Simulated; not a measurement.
A crystal relaxed with r2SCAN has space group P6_3mc (No. 186) and a = 4.246 Å, c = 7.001 Å.

```json
{"atom": "Xx", "site": "2b", "x": "0.3333", "y": "0.6667", "z": "0.0015"}
{"atom": "I", "site": "2b", "x": "0.3333", "y": "0.6667", "z": "0.3735"}
```

With r2SCAN the gap is 1.72 eV and direct, at Γ. With HSE06 the gap is 2.71 eV and direct, at Γ. With PBE the gap is 1.21 eV and direct, at Γ. Meshes: r2SCAN 12×12×4, HSE06 6×6×4, PBE 12×12×4.

Question: Which element is Xx?
A. Cu
B. Au
C. Li
D. Ag

Answer: A. Xx is Cu: wurtzite CuI. Around Cu lie 4 I at 2.60–2.61 Å; around I lie 4 Cu at 2.60–2.61 Å.

No spin polarisation. The prototype was imposed, so other structures may be more stable.

No spin-orbit coupling is included; it can move band edges with weight on the heavy atoms by tenths of an eV.

The meshes of the hybrids are coarse, so their gaps aren't converged to the digits shown.

Cost: 7 timed runs behind this (inputs of 4 atoms) took 29 s to 8.2 min of wall time each (median 66 s), on 2 threads (processor not recorded). The program was a development build.
